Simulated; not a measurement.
# ZrO₂ — ⁹¹Zr nuclear quadrupole resonance

Cell: a COD entry whose atoms were relaxed with PBE, the cell held.

```cif
data_structure
_symmetry_space_group_name_H-M 'P 1'
_symmetry_Int_Tables_number 1
_cell_length_a 5.2200
_cell_length_b 5.2700
_cell_length_c 5.3800
_cell_angle_alpha 90.000
_cell_angle_beta 99.460
_cell_angle_gamma 90.000
_cell_volume 145.99
loop_
_atom_site_label
_atom_site_type_symbol
_atom_site_fract_x
_atom_site_fract_y
_atom_site_fract_z
_atom_site_occupancy
Zr1 Zr 0.50000 0.00000 0.50000 1
Zr2 Zr 0.50000 0.50000 0.00000 1
Zr3 Zr 0.00000 0.00000 0.00000 1
Zr4 Zr 0.00000 0.50000 0.50000 1
O5 O 0.28209 0.75218 0.21892 1
O6 O 0.71791 0.25218 0.28108 1
O7 O 0.71791 0.24782 0.78108 1
O8 O 0.28209 0.74782 0.71892 1
O9 O 0.21799 0.24865 0.27962 1
O10 O 0.78201 0.74865 0.22038 1
O11 O 0.78201 0.75135 0.72038 1
O12 O 0.21799 0.25135 0.77962 1
```

Atoms are numbered from 1 in the order listed; like atoms form one site, named after its first atom.

All values are calculated (DFT, PBE, plane waves and PAW (field gradients read without the response of the frozen cores, which leaves them typically 4 to 6 % off), with spin–orbit coupling, 420 eV cutoff, Γ-centred 4×4×4 k-points, Fermi–Dirac smearing 0.02 eV), not measured.

⁹¹Zr: I = 5/2, Q = -176.0 mb (year-2017 value). Static lattice, zero field.

Q: At which frequencies do the ⁹¹Zr NQR lines lie?

A: For I = 5/2 and η = 0 the lines are 3|C_Q|/20 and twice that; η pulls their ratio below 2.

| site | atoms | V_zz (10²¹ V/m²) | C_Q (MHz) | η | line frequencies (MHz) |
| --- | --- | --- | --- | --- | --- |
| Zr1 | 1, 2 | 14.33 | -61.0 | 0.17 | 9.42, 18.2 |
| Zr3 | 3, 4 | 14.54 | -61.9 | 0.19 | 9.65, 18.4 |

At this cell the PBE pressure is -9 GPa (principal stresses up to 14 GPa in size), so with PBE the cell would shrink if it were relaxed. The entry's cell may itself be off. The database positions were far from equilibrium, so the relaxed structure may not be the compound's real one.

The run took 45 s of wall time (45 s of CPU time) and 1.2 GiB at its peak, on 1 thread of AMD EPYC 9R45 (Zen 5) (x86_64; 16 cores open to the job, memory cap 3.0 GiB, no GPU), a shared host with a load of 0.2 a core.
